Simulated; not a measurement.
# MoS2: the cell at several levels of theory

How does the equilibrium cell of MoS2 as a 2H monolayer depend on the functional? It is relaxed with PBE, r2SCAN, PBEsol, LDA and HSE06.

Code: an electronic-structure code. PAW datasets, plane waves, zero pressure. The values are computed, spin-unpolarised, and not measurements.

### Step 1. Starting point

In-plane lattice: a = 3.468 Å, b = 3.468 Å, γ = 120.0°; thickness between the outer nuclei 3.39 Å. Mo has 6 S at 2.62 Å; S has 3 Mo at 2.62 Å.

Structure file:

```xyz
3
Lattice="3.4682 0.0000 0.0000 -1.7341 3.0035 0.0000 0.0000 0.0000 18.0000" Properties=species:S:1:pos:R:3 pbc="T T F"
Mo    0.0000    2.0024    9.0000
S     1.7341    1.0012   10.6931
S     1.7341    1.0012    7.3069
```
Two periodic directions, a and b.

### Step 2. PBE: cell and atoms

File input.yaml:

```yaml
crystal:
  lattice:
    - [3.46818458, 0.0, 0.0]
    - [-1.73409229, 3.0035359513, 0.0]
    - [0.0, 0.0, 18.0]
  atoms:
    - { symbol: Mo, position: [0.3333333333, 0.6666666667, 0.5] }
    - { symbol: S, position: [0.6666666667, 0.3333333333, 0.5940627489] }
    - { symbol: S, position: [0.6666666667, 0.3333333333, 0.4059372511] }
  periodic: [true, true, false]
kpoints:
  mp_grid: { grid: [12, 12, 1] }
hamiltonian:
  xc: pbe
scf:
  occupations: { method: fermi_dirac, width: 0.02 }
relax:
  f_tol: 0.005
  cell: {}
output:
  write_density: true
  write_potential: true
  elf: true
  volumetric_format: npy
```

The log of the run:

```text
Warning: crystal.periodic: the lattice vector that does not repeat stood 0.000° off the slab's normal, 18.000 Å along it as the deck builds it. The run solves the slab on a vector along the normal, 30.573 Å long, with every atom where it was (on the deck's vector they left 14.61 Å outside them, and the widest stretch free of ions among them is 1.69 Å). A fractional position that the run reports is one of the run's cell, which starts as this one, and not of the deck's: it goes into a deck with that cell's vectors. The slab on that cell runs as it stands in a deck that lists each atom with its symbol and moment, types crystal.periodic and leaves out crystal.checkpoint, crystal.saddle_side, crystal.structure_sha256, crystal.space_group, crystal.setting, crystal.reduce_to_primitive, crystal.supercell, crystal.defects and each atom's wyckoff. Where those keys changed the vectors of the plane, lay the indices of each lattice_plane and lattice_line anew on these rows. Along the normal they count this vector already. An outside_sphere can name other atoms there (type this run's as sites). In the order of the run's atom list the slab is: crystal.lattice: [[3.46818458, 0.0, 0.0], [-1.73409229, 3.0035359513, 0.0], [0.0, -0.0, 30.5725179208]]; position: [0.33333333330000003, 0.6666666667, 0.29438203367204024]; position: [0.6666666666999999, 0.3333333333, 0.34976280029996915]; position: [0.6666666666999999, 0.3333333333, 0.23900126704411132];
crystal.periodic: the lattice vector that does not repeat stood 0.000° off the slab's normal, 18.000 Å along it as the deck builds it. The run solves the slab on a vector along the normal, 30.573 Å long, with every atom where it was (on the deck's vector they left 14.61 Å outside them, and the widest stretch free of ions among them is 1.69 Å). A fractional position that the run reports is one of the run's cell, which starts as this one, and not of the deck's: it goes into a deck with that cell's vectors. The slab on that cell runs as it stands in a deck that lists each atom with its symbol and moment, types crystal.periodic and leaves out crystal.checkpoint, crystal.saddle_side, crystal.structure_sha256, crystal.space_group, crystal.setting, crystal.reduce_to_primitive, crystal.supercell, crystal.defects and each atom's wyckoff. Where those keys changed the vectors of the plane, lay the indices of each lattice_plane and lattice_line anew on these rows. Along the normal they count this vector already. An outside_sphere can name other atoms there (type this run's as sites). In the order of the run's atom list the slab is: crystal.lattice: [[3.46818458, 0.0, 0.0], [-1.73409229, 3.0035359513, 0.0], [0.0, -0.0, 30.5725179208]]; position: [0.33333333330000003, 0.6666666667, 0.29438203367204024]; position: [0.6666666666999999, 0.3333333333, 0.34976280029996915]; position: [0.6666666666999999, 0.3333333333, 0.23900126704411132];
Engine: dft, x86_64-unknown-linux-gnu
Pseudopotentials: kind: paw
Pseudopotential: Mo, paw, valence charge 14, recommended cutoff 420 eV (normal), Mo.paw
Pseudopotential: S, paw, valence charge 6, recommended cutoff 420 eV (normal), S.paw
Functional definition: PBE
  parameter kappa = 0.804
  parameter beta = 0.06672455060314922
  exchange = pbe_x(kappa = kappa, mu = beta*pi^2/3)
  correlation = pbe_c(beta = beta)
Crystal: 3 atoms, lattice volume = 318.468 Å³
Basis set: ecut = 420 eV, 6181 PW (Γ), exchange–correlation on 48×48×432 points (8 copies of the dense FFT grid, shifted against one another)
Bands: 17, of which v1, the nominal top of the filled ones, is band 13 counted from 1 (12 counted from 0)
Symmetry: 12 space group operations
Space group: P-6m2 (ITA 187), of the structure as read, at distance tolerance 6.8e-5 Å
k-points: 19 of 144 (time reversal used)
Non-local potential: Mo, projectors of the file, l = 0: 3, l = 1: 2, l = 2: 2, l = 3: 1
Non-local potential: S, projectors of the file, l = 0: 2, l = 1: 2, l = 2: 2
PAW form: soft (Blöchl's): semilocal exchange-correlation on the pseudo side does not see the compensation charge
PAW one-centre angular grid: Mo, 590 points (default); XC on 64 Gauss nodes
PAW one-centre angular grid: S, 110 points (default); XC on 64 Gauss nodes
Initial density: superposition of atomic densities (neutral atoms: chi_scale 0, normalization atom), corrected by the library's trained network
Initial wavefunctions: pseudopotential atomic-orbital guess
Functional: x = pbe(κ = 0.804, μ = 0.2195149727645171), c = pbe(β = 0.06672455060314922)
SCF iter   1: F=—  HF=-6761.574530 eV  |F-HF|=—  |Δ(HF+E_count)|=         —  Δρ=2.07e-3  dr2=6.11e-3  ethr=1.77e-3  ⟨swp⟩=13.5  Hψ=2889  notcnv=0
preconditioner: auto → none  [insulator: Δε(μ)=1.081 eV  Ē_g=6.554 eV  σ=0.020 eV  W_gap=1.00  n_scr=16 (ndim 8)  ℏωp=8.8 eV  f_vac=0.764  D(μ)=0.00/eV (n_scr^D=0)  ε∞_Penn≈2.8]
SCF iter   2: F=—  HF=-6761.580807 eV  |F-HF|=—  |Δ(HF+E_count)|=   6.28e-3  Δρ=1.17e-3  dr2=2.66e-3  ethr=2.35e-5  ⟨swp⟩=3.4  Hψ=1008  notcnv=0
SCF iter   3: F=—  HF=-6761.584655 eV  |F-HF|=—  |Δ(HF+E_count)|=   3.85e-3  Δρ=1.56e-3  dr2=2.23e-2  ethr=1.02e-5  ⟨swp⟩=3.1  Hψ=775  notcnv=0  recentre
SCF iter   4: F=—  HF=-6761.582520 eV  |F-HF|=—  |Δ(HF+E_count)|=   2.13e-3  Δρ=4.12e-4  dr2=5.41e-4  ethr=1.02e-5  ⟨swp⟩=2.4  Hψ=604  notcnv=0
SCF iter   5: F=—  HF=-6761.582706 eV  |F-HF|=—  |Δ(HF+E_count)|=   1.86e-4  Δρ=7.22e-5  dr2=1.17e-5  ethr=2.08e-6  ⟨swp⟩=2.2  Hψ=524  notcnv=0
SCF iter   6: F=—  HF=-6761.582670 eV  |F-HF|=—  |Δ(HF+E_count)|=   3.55e-5  Δρ=2.75e-5  dr2=3.97e-6  ethr=4.49e-8  ⟨swp⟩=3.2  Hψ=703  notcnv=0
SCF iter   7: F=-6761.582671 eV  HF=-6761.582670 eV  |F-HF|=1.94e-7  |Δ(HF+E_count)|=   1.86e-8  Δρ=5.77e-6  dr2=2.80e-8  ethr=3.85e-10  ⟨swp⟩=13.4  Hψ=3434  notcnv=0
SCF 1 converged in 7 iterations: F = -6761.582671 eV  dr2 = 2.80e-8
relax step   1: F+E_penalty+E_count = -6761.58267063 eV  Δ(F+E_penalty+E_count) = +0.000e0 eV  max|allowed force component| = 2.728e0 eV/Å  Δτ_max = 0.0000 Å  P = -13.260 N/m  Ω = 318.468 Å³  fix = [c, alpha, beta]  reactions: c +0.000 N/m  (7 SCF iters, dr2 threshold 1.00e-7 eV, accepted)
Crystal: 3 atoms, lattice volume = 309.170 Å³
Basis set: ecut = 420 eV, 6055 PW (Γ), exchange–correlation on 48×48×432 points (8 copies of the dense FFT grid, shifted against one another)
Initial density: handed on by an earlier stage of this run
Initial wavefunctions: those handed on with the density
iter 1 solved again at ethr=3.59e-4 eV; its pass at ethr=3.10e-3 eV (dr2=9.34e-2 eV) is discarded
SCF iter   1: F=—  HF=-6762.422191 eV  |F-HF|=—  |Δ(HF+E_count)|=         —  Δρ=5.83e-3  dr2=1.37e-1  ethr=3.59e-4  ⟨swp⟩=2.0  Hψ=3123  notcnv=0
eigensolver tolerance schedule calibrated: the retry pair's looser diagonalisation under-reported the residual by θ = 0.32 (0.34/decade); ethr = c·dr2/N_el runs at the constant in force after the calibration composes with the one it found (an armed cap, an earlier calibration), c = 8.7e-3
preconditioner: auto → none  [insulator: Δε(μ)=0.241 eV  Ē_g=7.319 eV  σ=0.020 eV  W_gap=0.99  n_scr=16 (ndim 8)  ℏωp=9.0 eV  f_vac=0.778  D(μ)=0.00/eV (n_scr^D=0)  ε∞_Penn≈2.5]
SCF iter   2: F=—  HF=-6762.457679 eV  |F-HF|=—  |Δ(HF+E_count)|=   3.55e-2  Δρ=7.00e-3  dr2=4.09e-1  ethr=4.58e-5  ⟨swp⟩=4.8  Hψ=996  notcnv=0  recentre
SCF iter   3: F=—  HF=-6762.405074 eV  |F-HF|=—  |Δ(HF+E_count)|=   5.26e-2  Δρ=3.44e-3  dr2=4.52e-2  ethr=4.58e-5  ⟨swp⟩=4.6  Hψ=1116  notcnv=0
SCF iter   4: F=—  HF=-6762.398168 eV  |F-HF|=—  |Δ(HF+E_count)|=   6.91e-3  Δρ=6.37e-4  dr2=5.74e-4  ethr=1.51e-5  ⟨swp⟩=3.2  Hψ=806  notcnv=0
SCF iter   5: F=—  HF=-6762.398410 eV  |F-HF|=—  |Δ(HF+E_count)|=   2.42e-4  Δρ=1.68e-4  dr2=8.05e-5  ethr=1.92e-7  ⟨swp⟩=3.6  Hψ=783  notcnv=0
SCF iter   6: F=—  HF=-6762.398400 eV  |F-HF|=—  |Δ(HF+E_count)|=   9.82e-6  Δρ=5.24e-5  dr2=4.68e-6  ethr=2.69e-8  ⟨swp⟩=3.0  Hψ=721  notcnv=0
SCF iter   7: F=-6762.398400 eV  HF=-6762.398400 eV  |F-HF|=2.36e-8  |Δ(HF+E_count)|=   2.07e-7  Δρ=1.24e-5  dr2=2.09e-7  ethr=1.00e-10  ⟨swp⟩=13.3  Hψ=3544  notcnv=0
SCF 2 converged in 7 iterations: F = -6762.398400 eV  dr2 = 2.09e-7
relax step   2: F+E_penalty+E_count = -6762.39839993 eV  Δ(F+E_penalty+E_count) = -8.157e-1 eV  max|allowed force component| = 4.893e-2 eV/Å  Δτ_max = 0.1950 Å  P = -9.127 N/m  Ω = 309.170 Å³  energy of the carried Pulay correction = +1.314e-4 eV  fix = [c, alpha, beta]  reactions: c +0.000 N/m  (7 SCF iters, dr2 threshold 3.00e-7 eV, accepted)
Crystal: 3 atoms, lattice volume = 279.344 Å³
Basis set: ecut = 420 eV, 5575 PW (Γ), exchange–correlation on 48×48×432 points (8 copies of the dense FFT grid, shifted against one another)
iter 1 solved again at ethr=2.18e-4 eV; its pass at ethr=3.10e-3 eV (dr2=5.67e-2 eV) is discarded
SCF iter   1: F=—  HF=-6762.787824 eV  |F-HF|=—  |Δ(HF+E_count)|=         —  Δρ=2.89e-3  dr2=5.74e-2  ethr=2.18e-4  ⟨swp⟩=2.3  Hψ=3525  notcnv=0
preconditioner: auto → none  [insulator: Δε(μ)=0.983 eV  Ē_g=7.942 eV  σ=0.020 eV  W_gap=1.00  n_scr=16 (ndim 8)  ℏωp=9.4 eV  f_vac=0.772  D(μ)=0.00/eV (n_scr^D=0)  ε∞_Penn≈2.4]
SCF iter   2: F=—  HF=-6762.785379 eV  |F-HF|=—  |Δ(HF+E_count)|=   2.44e-3  Δρ=2.92e-3  dr2=7.99e-2  ethr=2.18e-4  ⟨swp⟩=3.9  Hψ=778  notcnv=0
SCF iter   3: F=—  HF=-6762.776298 eV  |F-HF|=—  |Δ(HF+E_count)|=   9.08e-3  Δρ=1.69e-3  dr2=1.93e-2  ethr=2.18e-4  ⟨swp⟩=3.3  Hψ=759  notcnv=0
SCF iter   4: F=—  HF=-6762.773879 eV  |F-HF|=—  |Δ(HF+E_count)|=   2.42e-3  Δρ=7.80e-4  dr2=2.41e-3  ethr=7.42e-5  ⟨swp⟩=2.2  Hψ=453  notcnv=0
SCF iter   5: F=—  HF=-6762.774012 eV  |F-HF|=—  |Δ(HF+E_count)|=   1.32e-4  Δρ=2.09e-4  dr2=3.47e-4  ethr=9.28e-6  ⟨swp⟩=3.2  Hψ=695  notcnv=0
SCF iter   6: F=—  HF=-6762.773977 eV  |F-HF|=—  |Δ(HF+E_count)|=   3.50e-5  Δρ=1.10e-4  dr2=9.52e-5  ethr=1.34e-6  ⟨swp⟩=2.1  Hψ=476  notcnv=0
SCF iter   7: F=—  HF=-6762.774033 eV  |F-HF|=—  |Δ(HF+E_count)|=   5.63e-5  Δρ=1.82e-5  dr2=2.27e-6  ethr=3.66e-7  ⟨swp⟩=2.6  Hψ=535  notcnv=0
SCF iter   8: F=-6762.774033 eV  HF=-6762.774033 eV  |F-HF|=1.97e-7  |Δ(HF+E_count)|=   3.92e-7  Δρ=7.73e-6  dr2=2.28e-7  ethr=1.15e-9  ⟨swp⟩=13.8  Hψ=3773  notcnv=0
SCF 3 converged in 8 iterations: F = -6762.774033 eV  dr2 = 2.28e-7
relax step   3: F+E_penalty+E_count = -6762.77403308 eV  Δ(F+E_penalty+E_count) = -3.756e-1 eV  max|allowed force component| = 3.949e-1 eV/Å  Δτ_max = 0.0233 Å  P = -2.333 N/m  Ω = 279.344 Å³  energy of the carried Pulay correction = +5.806e-4 eV  fix = [c, alpha, beta]  reactions: c +0.000 N/m  (8 SCF iters, dr2 threshold 3.00e-7 eV, accepted)
[... 12 lines left out ...]
relax step   4: F+E_penalty+E_count = -6762.81354464 eV  Δ(F+E_penalty+E_count) = -3.951e-2 eV  max|allowed force component| = 1.296e-1 eV/Å  Δτ_max = 0.0539 Å  P = +0.623 N/m  Ω = 265.725 Å³  energy of the carried Pulay correction = +8.011e-4 eV  fix = [c, alpha, beta]  reactions: c +0.000 N/m  (6 SCF iters, dr2 threshold 3.00e-7 eV, accepted)
[... 11 lines left out ...]
relax step   5: F+E_penalty+E_count = -6762.81689308 eV  Δ(F+E_penalty+E_count) = -3.348e-3 eV  max|allowed force component| = 1.434e-3 eV/Å  Δτ_max = 0.0127 Å  P = -0.032 N/m  Ω = 268.620 Å³  energy of the carried Pulay correction = +7.534e-4 eV  fix = [c, alpha, beta]  reactions: c +0.000 N/m  (6 SCF iters, dr2 threshold 3.00e-7 eV, accepted)
Initial wavefunctions: pseudopotential atomic-orbital guess (no wavefunctions were taken with the density)
iter 1 solved again at ethr=2.36e-7 eV; its pass at ethr=3.10e-3 eV (dr2=6.13e-5 eV) is discarded
SCF iter   1: F=—  HF=-6762.815975 eV  |F-HF|=—  |Δ(HF+E_count)|=         —  Δρ=9.29e-5  dr2=3.08e-6  ethr=2.36e-7  ⟨swp⟩=6.5  Hψ=4911  notcnv=0
preconditioner: auto → none  [insulator: Δε(μ)=1.652 eV  Ē_g=8.019 eV  σ=0.020 eV  W_gap=1.00  n_scr=16 (ndim 8)  ℏωp=9.6 eV  f_vac=0.770  D(μ)=0.00/eV (n_scr^D=0)  ε∞_Penn≈2.4]
SCF iter   2: F=—  HF=-6762.816012 eV  |F-HF|=—  |Δ(HF+E_count)|=   3.76e-5  Δρ=4.58e-5  dr2=7.70e-7  ethr=1.19e-8  ⟨swp⟩=2.7  Hψ=632  notcnv=0
SCF iter   3: F=—  HF=-6762.816014 eV  |F-HF|=—  |Δ(HF+E_count)|=   1.35e-6  Δρ=2.50e-5  dr2=4.61e-6  ethr=2.96e-9  ⟨swp⟩=3.8  Hψ=765  notcnv=0  recentre
SCF iter   4: F=—  HF=-6762.816013 eV  |F-HF|=—  |Δ(HF+E_count)|=   6.12e-7  Δρ=5.66e-6  dr2=8.55e-8  ethr=2.96e-9  ⟨swp⟩=3.2  Hψ=690  notcnv=0
SCF iter   5: F=—  HF=-6762.816013 eV  |F-HF|=—  |Δ(HF+E_count)|=  7.15e-10  Δρ=1.85e-6  dr2=2.89e-9  ethr=3.29e-10  ⟨swp⟩=2.6  Hψ=491  notcnv=0
SCF iter   6: F=—  HF=-6762.816013 eV  |F-HF|=—  |Δ(HF+E_count)|=   2.21e-9  Δρ=5.74e-7  dr2=2.63e-9  ethr=1.11e-11  ⟨swp⟩=3.2  Hψ=707  notcnv=0
SCF iter   7: F=—  HF=-6762.816013 eV  |F-HF|=—  |Δ(HF+E_count)|=  4.20e-10  Δρ=7.15e-8  dr2=3.18e-11  ethr=1.01e-11  ⟨swp⟩=2.9  Hψ=529  notcnv=0
SCF iter   8: F=-6762.816013 eV  HF=-6762.816013 eV  |F-HF|=7.28e-12  |Δ(HF+E_count)|=  1.73e-11  Δρ=2.50e-8  dr2=2.26e-12  ethr=1.00e-12  ⟨swp⟩=10.9  Hψ=2452  notcnv=0
SCF 6 converged in 8 iterations: F = -6762.816013 eV  dr2 = 2.26e-12
relax step   6: F+E_penalty+E_count = -6762.81601295 eV  Δ(F+E_penalty+E_count) = +8.801e-4 eV  max|allowed force component| = 1.119e-3 eV/Å  Δτ_max = 0.0000 Å  P = -0.030 N/m  Ω = 268.620 Å³  fix = [c, alpha, beta]  reactions: c +0.000 N/m  stress off target by 3.04e-2 N/m on what of the cell is left free  SCF on the basis re-selected at this cell (its energy is not comparable with the rows above)  (8 SCF iters)
basis re-selected at this cell: Δ(F+E_penalty+E_count) = +8.801e-4 eV, ΔP = +0.002 N/m vs the last step (what re-selecting the basis moved, of the pressure what is left beyond the Pulay correction that the steps carried, after the strain that the cell walked since its last selection, with what the two solves' SCF thresholds leave and, on support functions, any second-order correction that the steps lacked; it is no measure of the basis error at this ecutwfc). This SCF's stress stands 3.04e-2 N/m from its target on what of the cell is left free (relax.cell.stress_2d_tol is 5.00e-2 N/m) and its largest allowed force component is 1.12e-3 eV/Å (relax.f_tol is 5.00e-3 eV/Å): within both
SCF converged after 8 iterations
Free energy (F): -6762.816013 eV
Harris-Foulkes:  -6762.816013 eV  (|F-HF|=7.28e-12)
Internal energy: -6762.816013 eV  (E = F + TS)
E sigma→0 (E₀):  -6762.816013 eV
Fermi energy:    -5.112756 eV
--- Per-component energies (eV) ---
  E_band       = -576.066367
  E_kinetic    = 654.875146
  E_local      = -45058.628840  (includes V_loc(G=0)·N_el)
  E_nonlocal   = 199.060511
  E_hartree    = 22093.113447
  E_xc         = -378.027125
  E_vxc        = -404.333380  (∫ρ·V_xc dr)
  E_paw        = -4401.469608  (= ΣΔE_a)
  E_vpaw       = -153.266606  (= ΣTr[D̂ρ^β])
  E_aug_tail   = 0.000043  (compensation charges beyond the density's cutoff)
  E_ewald      = 20128.260415
  E_smearing   = -0.000000  (= −TS)
  E_closure    = -0.000000  (closes the sum)
  Σ components = -6762.816013   (vs F -6762.816013, Δ=0.00e0)
--- Forces (eV/Å), atoms counted from 1 ---
  atom   1  Mo    -0.00000000    -0.00000000     0.00000000
  atom   2  S     -0.00000000    -0.00000000    -0.00111949
  atom   3  S     -0.00000000    -0.00000000     0.00111949
  max |Σ_I F_I| component: 1.11e-16 eV/Å
--- 2D stress c σ (N/m, compression-positive) ---
       -0.030396       0.000000       0.000000
       -0.000000      -0.030396      -0.000000
        0.000000       0.000000       0.000000
  P = ½ c Tr σ = -0.0304 N/m
--- Band table (eV; the first three rows and the last of 19) ---
  k-point 0: bands = ["-66.8156", "-40.9501", "-40.7459", "-40.7459", "-20.0172", "-18.7126", "-11.5319", "-8.5501", "-8.5501", "-7.7047", "-7.4465", "-7.4465", "-5.9395", "-3.1887", "-3.1887", "-2.9407", "-2.9407"]
  k-point 1: bands = ["-66.8131", "-40.9451", "-40.7712", "-40.7517", "-19.9153", "-18.6708", "-11.4155", "-8.7773", "-8.4435", "-8.1982", "-7.6088", "-7.1091", "-5.9917", "-3.3217", "-3.2159", "-3.0558", "-3.0101"]
  k-point 2: bands = ["-66.8063", "-40.9316", "-40.8398", "-40.7674", "-19.6256", "-18.5520", "-11.1227", "-9.2988", "-8.8425", "-8.1464", "-7.9913", "-7.0161", "-6.2262", "-3.6447", "-3.3752", "-3.3240", "-2.6003"]
  k-point 18: bands = ["-66.7739", "-41.0230", "-40.9805", "-40.8666", "-17.8961", "-17.8150", "-11.3238", "-10.5096", "-9.9917", "-9.4829", "-8.8018", "-8.0808", "-5.9607", "-4.2873", "-2.8797", "-2.4152", "-1.1003"]
--- Relaxed structure (5 steps of the walk, 5 accepted, 1 SCFs on fresh bases) ---
  F+E_penalty+E_count = -6762.81601295 eV   max|allowed force component| = 1.119e-3 eV/Å   (the final SCF, on the basis selected at the relaxed cell)
  cell:  # Å, volume = 268.6197 Å³
    - [3.1852094994815108, -8.868188639513865e-33, 0.0]
    - [-1.5926047497407554, 2.758472342926505, 0.0]
    - [0.0, 0.0, 30.5725179208]
  atoms:
    - { symbol: Mo, position: [0.3333333333333333, 0.6666666666666666, 0.29438203367204024] }
    - { symbol: S, position: [0.6666666666666666, 0.3333333333333334, 0.34549235331052774] }
    - { symbol: S, position: [0.6666666666666666, 0.3333333333333334, 0.2432717140335526] }
```

Run time: 21 s. Hardware: 1 × NVIDIA H100 80GB HBM3 with 2 threads of AMD EPYC 7R13 (Zen 3), shared host; peak host memory 1.3 GiB.

The steps:

```
step  energy change (meV/atom)  largest force (eV/Å)  area (Å²/atom)
   1                       0.0                2.7278           3.472
   2                    -271.9                0.0489           3.371
   3                    -397.1                0.3949           3.046
   4                    -410.3                0.1296           2.897
   5                    -411.4                0.0014           2.929
   6                    -411.1                0.0011           2.929
```

The table lists every geometry solved, with passes on a fresh basis, whose energies don't compare exactly with the rows above.

```
                       before  after    change
                a (Å)   3.468  3.185   -8.16 %
       area (Å²/atom)   3.472  2.929  -15.65 %
shortest distance (Å)   2.622  2.413   -7.97 %
        thickness (Å)   3.386  3.125  -0.261 Å
```

Density in a lattice plane of the grid's cell (edges 3.19 and 30.57 Å, at 0.333 of the third edge), which holds S.

Ten even steps from '0' (0.00 e/Å³) to '9' (1.13 e/Å³):
```
000000
000000
000000
000000
000000
000000
000000
000000
000000
000000
000000
000000
313939
474222
314939
000010
000000
000000
000000
000000
```
Columns run along the first of these edges and rows up along the second, over one cell in 6 and 20 even steps from the bottom left corner. Atoms in the plane (fractional): S at (0.67, 0.35), S at (0.67, 0.24).

ELF in the same plane.

Ten even steps from '0' (0.00) to '9' (0.89):
```
000000
000000
000000
000000
000000
000000
000000
000000
000000
000000
000000
101786
717817
242222
727707
303999
000000
000000
000000
000000
```
Columns run along the first of these edges and rows up along the second, over one cell in 6 and 20 even steps from the bottom left corner. Atoms in the plane (fractional): S at (0.67, 0.35), S at (0.67, 0.24).

Both are smooth fields of the valence electrons: close to the nuclei they are not physical.

Maxima of ELF outside the ion cores: 0.95 beside S, off the lines to its neighbours, 0.9 Å from S; 0.86 on the S–Mo line, 0.8 Å from S; 0.45 between the atoms, 1.8 Å from Mo.

### Step 3. Relaxing with r2SCAN

It starts from the cell of step 2.

File input.yaml:

```yaml
crystal:
  lattice:
    - [3.1852094995, 0.0, 0.0]
    - [-1.5926047497, 2.7584723429, 0.0]
    - [0.0, 0.0, 30.5725179208]
  atoms:
    - { symbol: Mo, position: [0.3333333333, 0.6666666667, 0.2943820337] }
    - { symbol: S, position: [0.6666666667, 0.3333333333, 0.3454923533] }
    - { symbol: S, position: [0.6666666667, 0.3333333333, 0.243271714] }
  periodic: [true, true, false]
kpoints:
  mp_grid: { grid: [12, 12, 1] }
hamiltonian:
  xc: r2scan
scf:
  occupations: { method: fermi_dirac, width: 0.02 }
relax:
  f_tol: 0.005
  cell: {}
```

The log of the run, shortened:

```text
[...]
Pseudopotentials: kind: paw
Pseudopotential: Mo, paw, valence charge 14, recommended cutoff 500 eV (meta_gga), Mo.paw
Pseudopotential: S, paw, valence charge 6, recommended cutoff 500 eV (meta_gga), S.paw
Functional definition: r2SCAN
[...]
Crystal: 3 atoms, lattice volume = 268.620 Å³
Basis set: ecut = 500 eV, 6777 PW (Γ), exchange–correlation on 96×96×900 points (64 copies of the dense FFT grid, shifted against one another)
[...]
  cell:  # Å, volume = 268.3941 Å³
    - [3.1838719043213923, -2.885533412651341e-11, 0.0]
    - [-1.5919359521357064, 2.7573139515522906, 0.0]
    - [0.0, 0.0, 30.5725179208]
  atoms:
    - { symbol: Mo, position: [0.3333333333333333, 0.6666666666666667, 0.29438203366666665] }
    - { symbol: S, position: [0.6666666666666666, 0.33333333333333337, 0.3451609393780529] }
    - { symbol: S, position: [0.6666666666666666, 0.33333333333333337, 0.2436031279552803] }
```

Wall time 18 s (1 × NVIDIA H100 80GB HBM3 with 2 threads of AMD EPYC 7R13 (Zen 3), shared host); peak host memory 1.4 GiB.

Ionic steps:

```
step  energy change (meV/atom)  largest force (eV/Å)  area (Å²/atom)
   1                       0.0                0.2088           2.929
   2                      -0.3                0.1319           2.936
   3                      -0.8                0.0027           2.926
   4                      -0.8                0.0027           2.926
```

The table lists every geometry solved, with passes on a fresh basis, whose energies don't compare exactly with the rows above.

|  | before | after | change |
| --- | --- | --- | --- |
| a (Å) | 3.185 | 3.184 | -0.04 % |
| area (Å²/atom) | 2.929 | 2.926 | -0.08 % |
| shortest distance (Å) | 2.413 | 2.406 | -0.30 % |
| thickness (Å) | 3.125 | 3.105 | -0.020 Å |

[end of part 1 of 3]
